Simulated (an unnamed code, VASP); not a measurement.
**Mn in VASP and in the unnamed code**

```xyz
2
Lattice="0.0000 2.4036 2.4036 2.4036 0.0000 2.4036 2.4036 2.4036 0.0000" Properties=species:S:1:pos:R:3 pbc="T T T"
Mn    0.6009    0.6009    0.6009
Mn    4.2063    4.2063    4.2063
```

Alike in both runs: task single point; functional BLYP; k mesh 12 × 12 × 12; occupations fermi-dirac, width 0.1 eV; no spin polarisation.

```csv
,VASP,unnamed code
version,VASP 6.6.1,unnamed code
potentials or method,"VASP PAW PBE potentials, release 64 (Mn_pv)","plane waves (420 eV) with PAW, scalar-relativistic"
plane-wave cutoff (eV),520,420
valence electrons in the cell,26,30
```

The unnamed code gave:

| Quantity | Value |
| --- | --- |
| pressure (GPa) | 21.8 |

Question: What did VASP give for the same quantities?

Answer: Pressure (GPa): 23.1.

The two sets of potentials don't hold the same shells in valence.

Caveats: so large a pressure means that the cell lies far from this level's equilibrium, or that cutoff or potentials fall short (VASP); the potentials were made for another functional, which shifts forces and pressure (VASP); the run has no spin polarisation. Spin polarisation is off, so any magnetic state and its effect on volume and gap are missing.
